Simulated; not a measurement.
Method: DFT PBE, scalar-relativistic, plane waves, PAW. Cutoff 420 eV, Γ-centred meshes of about 0.25 Å⁻¹ or finer for metals and 0.3 Å⁻¹ for insulators (2π included), Gaussian smearing. Collinear spin where magnetic atoms keep a moment.

All energies are static (0 K, no zero-point motion).

Compare these two cells of GdTi2F2, each relaxed at this level.

1. (ferromagnetic moments up to 7.1 μB)

```xyz
10
Lattice="3.0697 0.0000 0.0000 -1.5349 2.6584 0.0000 0.0000 0.0000 22.5593" Properties=species:S:1:pos:R:3 pbc="T T T"
Gd    0.0000    0.0000   11.2796
Gd    0.0000    0.0000    0.0000
Ti    1.5349    0.8861   13.9354
Ti    0.0000    1.7723    8.6239
Ti    0.0000    1.7723    2.6557
Ti    1.5349    0.8861   19.9035
F     0.0000    1.7723   15.1457
F     1.5349    0.8861    7.4135
F     1.5349    0.8861    3.8661
F     0.0000    1.7723   18.6932
```

2. (ferromagnetic moments up to 6.7 μB)

```xyz
5
Lattice="3.0867 0.0000 0.0000 -1.5434 2.6732 0.0000 0.0000 0.0000 9.3334" Properties=species:S:1:pos:R:3 pbc="T T T"
Gd    0.0000    0.0000    0.0000
Ti    0.0000    1.7821    5.6896
Ti    1.5434    0.8911    3.6438
F     0.0000    1.7821    1.8591
F     1.5434    0.8911    7.4743
```

Question: Which form is favoured at zero pressure, and by what margin per atom?

Answer: Cell 1 is lower, by 85 meV/atom. Cell 1 has space group P6_3/mmc (No. 194), 18.4 Å³/atom and no gap on its mesh; cell 2 has space group P-3m1 (No. 164), 15.4 Å³/atom and no gap. Counting F atoms around Gd and Ti (those within 1.25 times the shortest such distance or 1.15 times the sum of covalent radii, 1.27 where that leaves under three; a plus sign parts nearer from farther groups; the shortest distance is added where it exceeds 1.18 times the sum of covalent radii), cell 1 has Gd 6+6 from 4.3 Å, Ti 3 and cell 2 has Gd 6, Ti 3. In cell 1, Gd has 6 Gd at 3.07 Å and 6 Ti at 3.19 Å; around Ti lie 3 F at 2.15 Å, 6 Ti at 3.07 Å and 3 Gd at 3.19 Å; F has 3 Ti at 2.15 Å. In cell 2, Gd has 6 F at 2.58 Å and 6 Gd at 3.09 Å; around Ti lie 3 F at 2.52 Å, 3 Ti at 2.71 Å and 6 Ti at 3.09 Å; F has 3 Ti at 2.52 Å, 3 Gd at 2.58 Å and 6 F at 3.09 Å. Both come from trial cells of a structure search.

The 4f shell of Gd is treated without a Hubbard U, which places its levels poorly. Another magnetic order may lie lower. Cells relaxed within their symmetry can be saddle points.

Timing: of two of the runs behind this (PBE cell relaxation; inputs of 5 to 10 atoms), the shorter took 7.7 min of wall time and the longer 32 min, on one thread of Arm Neoverse N1. Launch command: `dft run input.yaml --threads 1 --pin off --max-ram 2560MiB --backend cpu --events-out ev --progress --plain --runs-dir out`. The hosts were shared, and the program was a development build.
